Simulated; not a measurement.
The calculation used DFT PBE, scalar-relativistic, plane waves, PAW. Several structures of Zr₃SeS₂ were relaxed, and the powder pattern of one of them was computed from 10° to 70° in 2θ (λ = 1.5406 Å; lines under 1 % are left out).

Cu Kα1 powder pattern (kinematic, no thermal factors).
2θ (°) (relative intensity): 16.94 (1), 25.53 (9), 29.34 (14), 30.58 (24), 34.07 (100), 34.27 (2), 39.27 (49), 43.21 (2), 45.72 (31), 52.03 (40), 52.45 (12), 53.09 (11), 58.83 (6), 60.85 (2), 61.23 (3), 61.56 (3), 63.66 (16), 63.79 (2), 67.08 (10), 69.87 (2)

**Question.** Which structure gives it?
A.

```cif
data_structure
_symmetry_space_group_name_H-M 'P6/mmm'
_symmetry_Int_Tables_number 191
_cell_length_a 6.3632
_cell_length_b 6.3632
_cell_length_c 3.6024
_cell_angle_alpha 90.000
_cell_angle_beta 90.000
_cell_angle_gamma 120.000
_cell_volume 126.32
loop_
_atom_site_label
_atom_site_type_symbol
_atom_site_symmetry_multiplicity
_atom_site_Wyckoff_symbol
_atom_site_fract_x
_atom_site_fract_y
_atom_site_fract_z
_atom_site_occupancy
Zr1 Zr 3 g 0.50000 0.00000 0.50000 1
Se1 Se 1 a 0.00000 0.00000 0.00000 1
S1 S 2 c 0.66667 0.33333 0.00000 1
```

B.

```cif
data_structure
_symmetry_space_group_name_H-M 'P4/mmm'
_symmetry_Int_Tables_number 123
_cell_length_a 3.2695
_cell_length_b 3.2695
_cell_length_c 9.8177
_cell_angle_alpha 90.000
_cell_angle_beta 90.000
_cell_angle_gamma 90.000
_cell_volume 104.95
loop_
_atom_site_label
_atom_site_type_symbol
_atom_site_symmetry_multiplicity
_atom_site_Wyckoff_symbol
_atom_site_fract_x
_atom_site_fract_y
_atom_site_fract_z
_atom_site_occupancy
Zr1 Zr 2 h 0.50000 0.50000 0.17310 1
Zr2 Zr 1 d 0.50000 0.50000 0.50000 1
Se1 Se 1 a 0.00000 0.00000 0.00000 1
S1 S 2 g 0.00000 0.00000 0.33616 1
```

C.

```cif
data_structure
_symmetry_space_group_name_H-M 'P-6m2'
_symmetry_Int_Tables_number 187
_cell_length_a 3.5126
_cell_length_b 3.5126
_cell_length_c 10.4595
_cell_angle_alpha 90.000
_cell_angle_beta 90.000
_cell_angle_gamma 120.000
_cell_volume 111.76
loop_
_atom_site_label
_atom_site_type_symbol
_atom_site_symmetry_multiplicity
_atom_site_Wyckoff_symbol
_atom_site_fract_x
_atom_site_fract_y
_atom_site_fract_z
_atom_site_occupancy
Zr1 Zr 2 i 0.66667 0.33333 0.17777 1
Zr2 Zr 1 b 0.00000 0.00000 0.50000 1
Se1 Se 1 a 0.00000 0.00000 0.00000 1
S1 S 2 h 0.33333 0.66667 0.34066 1
```

D.

```cif
data_structure
_symmetry_space_group_name_H-M 'Cmmm'
_symmetry_Int_Tables_number 65
_cell_length_a 6.2378
_cell_length_b 11.3297
_cell_length_c 3.8532
_cell_angle_alpha 90.000
_cell_angle_beta 90.000
_cell_angle_gamma 90.000
_cell_volume 272.31
loop_
_atom_site_label
_atom_site_type_symbol
_atom_site_symmetry_multiplicity
_atom_site_Wyckoff_symbol
_atom_site_fract_x
_atom_site_fract_y
_atom_site_fract_z
_atom_site_occupancy
Zr1 Zr 4 e 0.25000 0.25000 0.00000 1
Zr2 Zr 2 c 0.50000 0.00000 0.50000 1
Se1 Se 2 d 0.00000 0.00000 0.50000 1
S1 S 4 j 0.50000 0.21858 0.50000 1
```

**Answer.** C. Its strongest line, at 2θ = 34.07°, has d = λ/(2 sin θ) = 2.629 Å and is the (1 0 2) reflection of the conventional P-6m2 cell with a = 3.513 Å, c = 10.459 Å. The others have their strongest lines at 32.5° (A); 38.9° (B); 28.0° (D).

The cells needn't be stable.
